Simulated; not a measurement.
Computed with DFT PBE, scalar-relativistic, plane waves, PAW. All cells share a 420 eV cutoff and Γ-centred k meshes spaced at most about 0.3 Å⁻¹ (about 0.25 or finer for metals, 2π included). No spin polarisation.

Each guess is relaxed in cell and atoms at zero pressure, on a coarse mesh first where it starts far from rest and then on a converged one. The steps can't lower the symmetry of the start, but it can rise. Energies are static (0 K, no zero-point motion).

Two unrelaxed guesses for Sb2O:

A.

```cif
data_structure
_symmetry_space_group_name_H-M 'I4/mcm'
_symmetry_Int_Tables_number 140
_cell_length_a 6.7988
_cell_length_b 6.7988
_cell_length_c 5.5467
_cell_angle_alpha 90.000
_cell_angle_beta 90.000
_cell_angle_gamma 90.000
_cell_volume 256.39
loop_
_atom_site_label
_atom_site_type_symbol
_atom_site_symmetry_multiplicity
_atom_site_Wyckoff_symbol
_atom_site_fract_x
_atom_site_fract_y
_atom_site_fract_z
_atom_site_occupancy
Sb1 Sb 8 h 0.15800 0.65800 0.50000 1
O1 O 4 a 0.00000 0.00000 0.75000 1
```

B.

```cif
data_structure
_symmetry_space_group_name_H-M 'Fm-3m'
_symmetry_Int_Tables_number 225
_cell_length_a 6.4308
_cell_length_b 6.4308
_cell_length_c 6.4308
_cell_angle_alpha 90.000
_cell_angle_beta 90.000
_cell_angle_gamma 90.000
_cell_volume 265.94
loop_
_atom_site_label
_atom_site_type_symbol
_atom_site_symmetry_multiplicity
_atom_site_Wyckoff_symbol
_atom_site_fract_x
_atom_site_fract_y
_atom_site_fract_z
_atom_site_occupancy
Sb1 Sb 8 c 0.25000 0.75000 0.75000 1
O1 O 4 a 0.00000 0.00000 0.00000 1
```

Problem. Which guess leads to the lower structure, and by how much?

Solution. A ends lower, by 214 meV/atom. A: I4/mcm at 21.4 Å³/atom → P4/mmm at 20.2 Å³/atom; B: Fm-3m at 22.2 Å³/atom → Fm-3m (anti-fluorite type) at 20.5 Å³/atom. Counting O atoms around Sb (those within 1.25 times the shortest such distance or 1.15 times the sum of covalent radii, 1.27 where that leaves under three; the shortest distance is added where it exceeds 1.18 times the sum of covalent radii), the end of A and the end of B both have Sb 4 from 2.7 Å. The end of A holds Sb–Sb bonds in all directions (shortest 3.05 Å); in the end of B the shortest Sb–Sb distance is 3.13 Å, near bonding range too. End of A. Conventional cell: a = 4.458 Å, c = 3.051 Å. Sb has 4 O at 2.70 Å and 6 Sb at 3.05–3.15 Å; O is surrounded by 8 Sb at 2.70 Å and 2 O at 3.05 Å. End of B. Conventional cell: a = 6.267 Å. Sb has 4 O at 2.71 Å and 6 Sb at 3.13 Å; O is surrounded by 8 Sb at 2.71 Å.

Ends held by symmetry can be saddle points. Neither end is the lowest form computed: that has space group P4_2/mnm (No. 136) and lies 261 meV/atom below the better end. Even the lowest of the cells shown lies +0.05 eV/atom against the elements. Spin–orbit coupling, which can matter for Sb, is left out. Some candidate types were left out of the draw beforehand, so a known form may be missing.
